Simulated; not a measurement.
Level of theory: DFT PBE, scalar-relativistic, plane waves, PAW. All cells share a 420 eV cutoff and Γ-centred k meshes spaced about 0.3 Å⁻¹ or finer (0.25 for metals, 2π included). No spin polarisation.

All energies are static (0 K, no zero-point motion).

Compare these two cells of Tl3ICl2, each relaxed at this level.

A.

```xyz
6
Lattice="4.7411 0.0000 0.0000 0.0000 4.7411 0.0000 0.0000 0.0000 10.4230" Properties=species:S:1:pos:R:3 pbc="T T T"
Tl    0.0000    2.3706    3.6352
Tl    2.3706    0.0000    6.7879
Tl    2.3706    2.3706    0.0000
I     0.0000    0.0000    0.0000
Cl    0.0000    2.3706    6.5773
Cl    2.3706    0.0000    3.8457
```

B.

```xyz
6
Lattice="4.6124 0.0000 0.0000 -2.3062 3.9945 0.0000 0.0000 0.0000 12.3536" Properties=species:S:1:pos:R:3 pbc="T T T"
Tl    2.3062    1.3315    3.5675
Tl    2.3062    1.3315    8.1888
Tl    2.3062    1.3315   12.0682
I     0.0000    2.6630    5.8892
Cl    0.0000    0.0000    1.6742
Cl    0.0000    2.6630   10.1636
```

Question: Which would you expect to be lower, and how large is the difference?

Answer: B is lower, by 40 meV/atom. A has space group P-4m2 (No. 115), 39.0 Å³/atom and a gap of 1.56 eV on its mesh; B has space group P3m1 (No. 156), 37.9 Å³/atom and a gap of 2.12 eV. The shortest distance is 2.94 Å (Tl–Cl) in A and 3.27 Å (Tl–Cl) in B. In A, around Tl on a site of symmetry 2mm lie 1 Cl at 2.94 Å and 4 Cl at 3.36 Å; around I lie 4 Tl at 3.35 Å; around Cl lie 1 Tl at 2.94 Å and 4 Tl at 3.36 Å; 1 more site not described. In B, Tl on its first site is surrounded by 3 Cl at 3.27 Å, 3 I at 3.53 Å and 1 Tl at 3.85 Å; around I lie 6 Tl at 3.52–3.53 Å; Cl on its first site has 6 Tl at 3.27–3.31 Å; 3 more sites not described. Both come from trial cells of a structure search, whose lowest cell (P-3m1, 38.0 Å³/atom) lies 21 meV/atom below the lower of the two.

Weakly bound directions are ill-defined at this level, which has no dispersion term (P-4m2), and this can change margins and order among such cells. Spin–orbit coupling, which can matter for I and Tl, is left out. Kohn–Sham gaps at this level usually fall short of measured ones. The missing spin–orbit coupling can work the other way here. With atoms moved at random, B came back. A had no clear such test and can be a saddle point. Some candidate types were left out of the draw beforehand, so a known form may be missing.

Run times: 3 of the runs behind this (PBE cell relaxation; inputs of 6 atoms) took 63 s to 5.6 min of wall time each, on one thread of Intel Xeon at 2.5 GHz (Skylake/Cascade Lake). Launch command: `dft run input.yaml --threads 1 --pin off --max-ram 2560MiB --backend cpu --events-out ev --progress --plain --runs-dir out`. The hosts were shared with other jobs. The program was a development build.
